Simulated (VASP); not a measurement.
# AgCl: constrained RPA: how the levels kept from screening move one pair's Coulomb integrals

AgCl, molecule in box, 2 atoms in the cell. PBE, constrained RPA for the effective Coulomb interaction; PAW potentials Cl_GW, Ag_GW (PBE set).

Room added around the molecule (Å): 8; Target states: HOMO-1 to LUMO; Empty bands asked for: 233; Cutoff of the response function (eV): 80.

## Input

INCAR.step1:
```
SYSTEM = AgCl
ALGO     = Normal         ! electronic algorithm
EDIFF    = 1E-7           ! SCF threshold, eV
ENCUT    = 350            ! plane-wave cutoff, eV
GGA      = PE             ! functional
ISMEAR   = -1             ! smearing method
LASPH    = .TRUE.         ! aspherical terms in the spheres
LCHARG   = .FALSE.        ! write CHGCAR
LWAVE    = .TRUE.         ! write WAVECAR
NELM     = 150            ! most SCF steps
PREC     = Accurate       ! precision mode
SIGMA    = 0.02           ! smearing width, eV
```

INCAR.step2, as INCAR.step1 but for:
```
- NELM = 150
+ LOPTICS = .TRUE.
+ NBANDS = 242
+ NELM = 40
+ NELMIN = 12
```

INCAR.step3:
```
SYSTEM = AgCl
ALGO     = CRPA           ! electronic algorithm
ENCUT    = 350            ! plane-wave cutoff, eV
ENCUTGW  = 80             ! cutoff of the response function
GGA      = PE             ! functional
ISMEAR   = -1             ! smearing method
LASPH    = .TRUE.         ! aspherical terms in the spheres
LCHARG   = .FALSE.        ! write CHGCAR
LOCALIZED_BASIS= BLOCH        
LWAVE    = .FALSE.        ! write WAVECAR
NBANDS   = 244            ! bands
NTARGET_STATES= 8 9 10       
PREC     = Accurate       ! precision mode
PRECFOCK = Fast         
SIGMA    = 0.02           ! smearing width, eV
```

INCAR.step4, as INCAR.step3 but for:
```
+ NCRPA_BANDS = 8 9 10
```

INCAR.step5 to INCAR.step6 change the same tag again: NCRPA_BANDS = 8 9 10 11 12, 7 8 9 10 11 12.

KPOINTS:
```
k-points
0
Gamma
  1 1 1
```

POSCAR:
```
AgCl
1.0
    9.9500000000      0.0000000000      0.0000000000
    0.0000000000      8.6900000000      0.0000000000
    0.0000000000      0.0000000000      8.9800000000
Cl Ag
1 1
Direct
    0.5977738700      0.4600172600      0.5544543400
    0.4022261300      0.5399827400      0.4455456600
```

Commands (each step's output is kept before the next begins):
```
cat potpaw_PBE.64/Cl_GW/POTCAR potpaw_PBE.64/Ag_GW/POTCAR > POTCAR
cp INCAR.step1 INCAR
mpirun -np 4 vasp_std > vasp.out
cp INCAR.step2 INCAR
mpirun -np 4 vasp_std > vasp.out
cp INCAR.step3 INCAR
mpirun -np 4 vasp_std > vasp.out
rm WFULL*.tmp
cp INCAR.step4 INCAR
mpirun -np 4 vasp_std > vasp.out
rm WFULL*.tmp
cp INCAR.step5 INCAR
mpirun -np 4 vasp_std > vasp.out
rm WFULL*.tmp
cp INCAR.step6 INCAR
mpirun -np 4 vasp_std > vasp.out
```

## Result

- Smallest screened Coulomb mean in the table (eV): 6.90
- Largest (eV): 7.31

The same integrals with different levels kept from screening:

| Transitions left out of the screening | Number of target states | Screened Coulomb mean (eV) | Screened exchange between states (eV) | Bare exchange between states (eV) |
|---|---|---|---|---|
| nothing | 3 | 6.90 | 0.25 | 0.31 |
| HOMO-1 to LUMO (bands 8 to 10) | 3 | 6.92 | 0.26 | 0.31 |
| HOMO-1 to LUMO+2 (bands 8 to 12) | 3 | 7.02 | 0.26 | 0.31 |
| HOMO-2 to LUMO+2 (bands 7 to 12) | 3 | 7.31 | 0.26 | 0.31 |

Target levels:

| Band | Energy (eV) | Occupation |
|---|---|---|
| 8 | -5.93 | 1.00 |
| 9 | -5.93 | 1.00 |
| 10 | -3.52 | 0.00 |

VASP 6.6.1 took 87 s on 4 cores (Intel Xeon Platinum 8488C (Sapphire Rapids)), a shared host.
